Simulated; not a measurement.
## Is this RbRu₂ structure a true minimum?

Level of theory: DFT PBE, scalar-relativistic, plane waves, PAW. Plane waves to 420 eV, a k mesh through Γ of 12×12×4 on the computed 6-atom cell and Gaussian smearing (0.10 eV); no spin polarisation.

The cell below (6 atoms, P6_3/mmc (No. 194)) is relaxed within its symmetry. It is a trial structure, and others of RbRu₂ can lie lower.

```xyz
6
Lattice="2.8887 0.0000 0.0000 -1.4443 2.5017 0.0000 0.0000 0.0000 16.0909" Properties=species:S:1:pos:R:3 pbc="T T T"
Rb    0.0000    1.6678    4.0227
Rb    1.4443    0.8339   12.0682
Ru    0.0000    1.6678    9.0173
Ru    1.4443    0.8339    0.9719
Ru    0.0000    1.6678   15.1190
Ru    1.4443    0.8339    7.0736
```

For the test it was strained at random by about 1.5 %, the atoms were moved at random (σ = 0.05 Å), and all was relaxed without symmetry on a coarse k mesh with 0.1 eV smearing.

For metals, differences of a few meV/atom aren't resolved.

Task: What happens?

Result: It returns to P6_3/mmc (No. 194), within 1 meV/atom of the start's energy. No instability shows in this cell, though one random start can't exclude a very soft mode.

Cost: 3 runs of about 8.8 core-minutes in all, on Arm Neoverse V2 (shared hosts).